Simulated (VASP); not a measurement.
A run of VASP 6.6.1:

POSCAR

```
Te2Pt                                   
1.0
    2.0126424464      1.1619996516      6.1584181643
   -2.0126424464      1.1619996516      6.1584181643
    0.0000000000     -2.3239993132      6.1584181643
  Te              Pt            
     2     1
Direct
     0.2579454682567288    0.2579454682567288    0.2579454682567217
     0.7420545317432712    0.7420545317432712    0.7420545317432783
     0.0000000000000000    0.0000000000000000    0.0000000000000000
```

Contents of INCAR.step1:

```
PREC = Accurate ; ENCUT = 520
EDIFF = 1E-7 ; ISMEAR = 0
SIGMA = 0.1 ; LREAL = F
LASPH = T ; NELM = 100
ALGO = Fast ; ISIF = 2
LWAVE = F ; LCHARG = T
LMAXMIX = 4 ; GGA = PE
NBANDS = 18 ; KPAR = 8
```

The input KPOINTS.step1:

```
Automatic mesh
0
Gamma
  10 10 10
```

The input INCAR.step2:

```
PREC = Accurate ; ENCUT = 520
EDIFF = 1E-7 ; ISMEAR = -5
SIGMA = 0.1 ; LREAL = F
LASPH = T ; NELM = 100
ALGO = Fast ; ISIF = 2
LWAVE = F ; LCHARG = F
LMAXMIX = 4 ; GGA = PE
LORBIT = 11 ; NBANDS = 18
KPAR = 8 ; NEDOS = 1001
ICHARG = 11
```

KPOINTS.step2

```
Automatic mesh
0
Gamma
  15 15 15
```

Potentials or basis: VASP PAW PBE potentials, release 64 (Te, Pt).

The run is started by

```console
$ cat potpaw_PBE.64/Te/POTCAR potpaw_PBE.64/Pt/POTCAR > POTCAR
$ cp INCAR.step1 INCAR
$ cp KPOINTS.step1 KPOINTS
$ mpirun -np 8 vasp_std > vasp.out
$ cp INCAR.step2 INCAR
$ cp KPOINTS.step2 KPOINTS
$ mpirun -np 8 vasp_std > vasp.out
```

Hardware: 8 MPI ranks on Intel(R) Xeon(R) Platinum 8375C CPU @ 2.90GHz (Ice Lake), with other jobs on the host.

Task: How long does it take, and how much memory?

Result: Run time: 6.2 min on 8 MPI ranks on Intel(R) Xeon(R) Platinum 8375C CPU @ 2.90GHz (Ice Lake), on a shared host, peak memory 0.73 GiB a rank. Counts: scf iterations 9, k points 344.
